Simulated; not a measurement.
# ZrS (rocksalt type): how the settings move a single-point run

Question: which choices in the input matter for ZrS (rocksalt type)?

Program: an electronic-structure code. Level of theory: reference: DFT, PBE, norm-conserving pseudopotentials, the program's default files, scalar-relativistic. These are calculated values, not measurements.

## Step 1: The starting structure

The structure is cubic, space group Fm-3m (No. 225). Conventional cell: a = 4.410 Å, b = 4.410 Å, c = 4.410 Å, α = 90.00°, β = 90.00°, γ = 90.00°. Zr (site symmetry m-3m) has 6 S at 2.21 Å in its first shell of neighbours. S (site symmetry m-3m) has 6 Zr at 2.21 Å in its first shell of neighbours.

Coordinates:

```cif
data_structure
_symmetry_space_group_name_H-M 'Fm-3m'
_symmetry_Int_Tables_number 225
_cell_length_a 4.4101
_cell_length_b 4.4101
_cell_length_c 4.4101
_cell_angle_alpha 90.000
_cell_angle_beta 90.000
_cell_angle_gamma 90.000
_cell_volume 85.77
loop_
_atom_site_label
_atom_site_type_symbol
_atom_site_symmetry_multiplicity
_atom_site_Wyckoff_symbol
_atom_site_fract_x
_atom_site_fract_y
_atom_site_fract_z
_atom_site_occupancy
Zr1 Zr 4 a 0.00000 0.00000 0.00000 1
S1 S 4 b 0.50000 0.00000 0.00000 1
```

## Step 2: The reference run

Input file input.yaml:

```yaml
crystal:
  lattice:
    - [0.0, 2.2050506293, 2.2050506293]
    - [2.2050506293, 0.0, 2.2050506293]
    - [2.2050506293, 2.2050506293, 0.0]
  atoms:
    - { symbol: Zr, position: [0.0, 0.0, 0.0] }
    - { symbol: S, position: [0.5, 0.5, 0.5] }
kpoints:
  mp_grid: { grid: [15, 15, 15] }
scf:
  occupations: { method: fermi_dirac, width: 0.08 }
hamiltonian:
  xc: pbe
  pseudopotentials: { kind: nc }
output:
  forces: true
  stress: true
  eigenvalues: true
```

Launch:

```sh
> dft run input.yaml --threads 1 --pin off --max-ram 2048MiB --backend cpu --events-out ev --progress --plain --runs-dir out
```

Excerpt of the output:

```text
[...]
Basis set: ecut = 897.975746 eV, 1363 PW (Γ), exchange–correlation on 64×64×64 points (8 copies of the dense FFT grid, shifted against one another)
[...]
k-points: 120 of 3375
[...]
SCF iter   1: F=—  HF=-1673.558533 eV  |F-HF|=—  |Δ(HF+E_count)|=         —  Δρ=3.09e-2  dr2=1.32e-1  ethr=3.10e-3  ⟨swp⟩=7.2  Hψ=27403  notcnv=0  defer=24
[...]
preconditioner: auto → none  [metal: Δε(μ)=0.051 eV  Ē_g=23.138 eV  σ=0.080 eV  W_gap=0.16  n_scr=8 (ndim 8)  ℏωp=32.1 eV  f_vac=0.000  D(μ)=0.90/eV (n_scr^D=8)  sad-step TF]
SCF iter   2: F=—  HF=-1673.536262 eV  |F-HF|=—  |Δ(HF+E_count)|=   2.23e-2  Δρ=1.84e-2  dr2=4.88e-2  ethr=7.36e-4  ⟨swp⟩=1.3  Hψ=3075  notcnv=0  defer=147
[...]
SCF iter   6: F=—  HF=-1673.523977 eV  |F-HF|=—  |Δ(HF+E_count)|=   2.26e-6  Δρ=6.60e-5  dr2=7.12e-7  ethr=4.97e-8  ⟨swp⟩=2.6  Hψ=2950  notcnv=0  defer=166
SCF iter   7: F=-1673.523977 eV  HF=-1673.523977 eV  |F-HF|=8.20e-10  |Δ(HF+E_count)|=   3.25e-7  Δρ=3.11e-6  dr2=1.36e-9  ethr=5.56e-10  ⟨swp⟩=12.4  Hψ=13560  notcnv=0
[...]
SCF converged after 7 iterations
Free energy (F): -1673.523977 eV
[...]
E sigma→0 (E₀):  -1673.514882 eV
[...]
Fermi energy:    25.072503 eV
[...]
  P = ⅓ Tr σ = 204.1538 GPa (2041.538 kbar)
[...]
```

It took 4.6 s on 1 thread of Intel Xeon 6975P-C (Granite Rapids), shared host; peak memory 0.39 GiB.

## Step 3: Variant: dr2_threshold 1.0e-06

Changes to input.yaml since step 2:

```diff
@@ -12,2 +12,3 @@
   occupations: { method: fermi_dirac, width: 0.08 }
+  convergence: { dr2_threshold: 1.0e-06 }
 hamiltonian:
```

Launch:

```sh
> dft run input.yaml --threads 1 --pin off --max-ram 2048MiB --backend cpu --events-out ev --progress --plain --runs-dir out
```

Output, shortened:

```text
Warning: scf.convergence.dr2_threshold = 1e-6 eV is looser than this run's default, which is 1e-7 eV or tighter. The error in the forces grows as the threshold's square root, so leave the key out unless less accurate forces are enough
Warning: output.stress: scf.convergence.dr2_threshold = 1e-6 eV is looser than the 2e-10 eV advised for a printed stress (1e-10 eV for each atom of the cell: 2). What an SCF threshold leaves in a stress goes as its square root, and in the free energy as the threshold itself, and one [...]
Pseudopotentials: kind: nc
Pseudopotential: Zr, nc, valence charge 12, recommended cutoff 897.975746 eV (normal), Zr.nc.paw
Pseudopotential: S, nc, valence charge 6, recommended cutoff 770 eV (normal), S.nc.paw (PseudoDojo's, or run here from an input of PseudoDojo's: the run reads no file of this project's for it)
Functional definition: PBE
[...]
Crystal: 2 atoms, lattice volume = 21.443 Å³
Basis set: ecut = 897.975746 eV, 1363 PW (Γ), exchange–correlation on 64×64×64 points (8 copies of the dense FFT grid, shifted against one another)
Bands: 13, of which v1, the nominal top of the filled ones, is band 9 counted from 1 (8 counted from 0)
Symmetry: 48 space group operations
Space group: Fm-3m (ITA 225), of the structure as read, at distance tolerance 2.8e-5 Å
k-points: 120 of 3375
[...]
SCF iter   1: F=—  HF=-1673.558533 eV  |F-HF|=—  |Δ(HF+E_count)|=         —  Δρ=3.09e-2  dr2=1.32e-1  ethr=3.10e-3  ⟨swp⟩=7.2  Hψ=27403  notcnv=0  defer=24
[...]
SCF iter   6: F=-1673.523976 eV  HF=-1673.523977 eV  |F-HF|=5.85e-7  |Δ(HF+E_count)|=   2.24e-6  Δρ=6.70e-5  dr2=7.30e-7  ethr=5.56e-9  ⟨swp⟩=12.4  Hψ=13852  notcnv=0
[...]
SCF converged after 6 iterations
Free energy (F): -1673.523976 eV
[...]
E sigma→0 (E₀):  -1673.514882 eV
Entropy (-TS):   -0.018189 eV (-9.095 meV/atom)
Fermi energy:    25.072740 eV
[...]
--- Forces (eV/Å), atoms counted from 1 ---
  atom   1  Zr    -0.00000000     0.00000000     0.00000000
  atom   2  S      0.00000000     0.00000000    -0.00000000
[...]
--- Stress (GPa, compression-positive) ---
      204.152900       0.000000       0.000000
        0.000000     204.152900      -0.000000
        0.000000       0.000000     204.152900
  P = ⅓ Tr σ = 204.1529 GPa (2041.529 kbar)
--- Band table (eV; the first three rows and the last of 120) ---
  k-point 0: bands = ["-23.8508", "-1.5909", "-1.5909", "-1.5909", "7.3194", "22.0992", "22.0992", "22.0992", "22.2044", "22.2044", "22.2044", "23.6294", "23.6294", "32.2865", "33.1029", "43.4168", "43.4168"]
[...]
```

Run time: 3.9 s. Hardware: 1 thread of Intel Xeon 6975P-C (Granite Rapids), shared host; peak memory 0.39 GiB.

With the changed convergence setting the energy agrees within 0.5 meV/atom. Cost: 6 SCF cycles against 7.

## Step 4: Variant: eigensolver.kind davidson, accuracy low

Changes to input.yaml since step 2:

```diff
@@ -12,2 +12,3 @@
   occupations: { method: fermi_dirac, width: 0.08 }
+  eigensolver: { kind: davidson }
 hamiltonian:
@@ -19 +20,2 @@
   eigenvalues: true
+accuracy: low
```

Launch:

```sh
> dft run input.yaml --threads 1 --pin off --max-ram 2048MiB --backend cpu --events-out ev --progress --plain --runs-dir out
```

Output, shortened:

```text
settings of this run that can trade accuracy for cost: basis.ecutrho_ratio < 4; accuracy: low. Do not mix this run's numbers with those of runs without the same settings; the input reference describes each key
[...]
[... 4 set-up lines as earlier in the session ...]
[...]
Crystal: 2 atoms, lattice volume = 21.443 Å³
Basis set: ecut = 897.975746 eV, 1363 PW (Γ), exchange–correlation on 60×60×60 points (8 copies of the dense FFT grid, shifted against one another)
Bands: 13, of which v1, the nominal top of the filled ones, is band 9 counted from 1 (8 counted from 0)
[...]
SCF converged after 6 iterations
Free energy (F): -1673.523965 eV
[...]
E sigma→0 (E₀):  -1673.514871 eV
Entropy (-TS):   -0.018188 eV (-9.094 meV/atom)
Fermi energy:    25.072508 eV
[...]
--- Forces (eV/Å), atoms counted from 1 ---
  atom   1  Zr    -0.00000000    -0.00000000    -0.00000000
  atom   2  S     -0.00000000     0.00000000     0.00000000
[...]
--- Stress (GPa, compression-positive) ---
      204.151196      -0.000000       0.000000
       -0.000000     204.151196       0.000000
        0.000000      -0.000000     204.151196
  P = ⅓ Tr σ = 204.1512 GPa (2041.512 kbar)
--- Band table (eV; the first three rows and the last of 120) ---
  k-point 0: bands = ["-23.8521", "-1.5920", "-1.5920", "-1.5920", "7.3192", "22.0991", "22.0991", "22.0991", "22.2042", "22.2042", "22.2042", "23.6290", "23.6290", "32.2867", "33.1029", "43.4163", "43.4163"]
[...]
settings of this run that can trade accuracy for cost: basis.ecutrho_ratio < 4; accuracy: low. Do not mix this run's numbers with those of runs without the same settings; the input reference describes each key
```

Run time: 8.1 s. Hardware: 1 thread of Intel Xeon 6975P-C (Granite Rapids), shared host; peak memory 0.38 GiB.

Changing the solver and accuracy level leaves the energy as it was (0.0 meV/atom). Cost: 6 SCF cycles against 7, 8.1 s against 4.6 s.

## Step 5: All runs together

| run | ending | energy change | pressure (GPa) | gap (eV) | force (eV/Å) | cycles | time |
| --- | --- | --- | --- | --- | --- | --- | --- |
| reference | converged | 0 | 204.2 | 0.00 | 0.00 | 7 | 4.6 s |
| 1: dr2_threshold 1.0e-06 | converged | 0.0 meV/atom | 204.2 | 0.00 | 0.00 | 6 | 3.9 s |
| 2: eigensolver.kind davidson, accuracy low | converged | 0.0 meV/atom | 204.2 | 0.00 | 0.00 | 6 | 8.1 s |

Residual by cycle in the longest SCF loop of each run; runs are numbered as in the table. The quantity is the density residual dr2, in eV.

| cycle | reference | run 1 | run 2 |
| --- | --- | --- | --- |
| 1 | 0.132 | 0.132 | 0.13 |
| 2 | 0.0488 | 0.0488 | 0.0503 |
| 3 | 0.00388 | 0.00388 | 0.00185 |
| 4 | 8.4e-5 | 8.4e-5 | 7.3e-5 |
| 5 | 8.9e-6 | 8.9e-6 | 9.4e-7 |
| 6 | 7.1e-7 | 7.3e-7 | 1.4e-8 |
| 7 | 1.4e-9 | - | - |

Of the converged runs whose energies compare with the reference's, none moves it noticeably. Of the variants the dearest is «eigensolver.kind davidson, accuracy low» (8.1 s), the cheapest «dr2_threshold 1.0e-06» (3.9 s), on a shared host. The structure is not at rest: the sound run finds 204 GPa, so these are no properties of the relaxed crystal. 
